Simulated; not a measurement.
## CoS (Cmme)

Theory: DFT PBE, scalar-relativistic, plane waves, PAW.

Settings: cutoff 420 eV, Γ-centred mesh 12×12×8 on the computed 4-atom cell, Gaussian smearing of 0.10 eV; collinear spin from starting moments 1.7 1.7 0.2 0.2 μB.

The structure is relaxed at this level of theory with its symmetry kept, and needn't be the ground state of this composition.

```
Co S
1.0
     2.31063   -2.92603    0.00000
     2.31063    2.92603    0.00000
     0.00000    0.00000    6.02586
Co S
2 2
Direct
  0.50000 0.50000 0.00000
  0.00000 0.00000 0.00000
  0.75000 0.25000 0.74372
  0.25000 0.75000 0.25628
```

Q: Formation energy from the elements' standard states (uncorrected)?

A: +0.277 eV/atom.

Q: Kohn–Sham band gap?

A: none (metal).

Q: Density of states at the Fermi level?

A: 3.8 states/eV per cell.

Q: Orbital (Löwdin) character within 0.5 eV of the Fermi level?

A: Co 3d 69 %, S 3p 27 %.

Q: Bader charge by site (e)?

A: Co (2 in the cell) 0.49, S (2 in the cell) -0.49.

Q: Total moment?

A: 3.91 μB per cell.

Q: Moment by site (μB)?

A: Co1 1.58, Co2 1.58, S3 0.18, S4 0.18.

Moments started parallel, and an antiferromagnetic order may lie lower. The cell holds layers, chains or molecules and no dispersion correction was added, so their binding is poorly described.

Only this magnetic start was tried.

The cell was found from a structure generator's guess, not taken from experiment. Löwdin shares on free-atom orbitals overweight diffuse shells.

Run times: of two of the runs behind this (inputs of 4 atoms), the shorter needed 3.4 min of wall time and the longer 7.6 min, on one thread of Intel Xeon Platinum 8259CL (Skylake/Cascade Lake). Among them: PBE cell relaxation, 7.6 min. Launch command: `dft run input.yaml --threads 1 --pin off --max-ram 2560MiB --backend cpu --events-out ev --progress --plain --runs-dir out`. The hosts were shared with other jobs. The program was a development build.
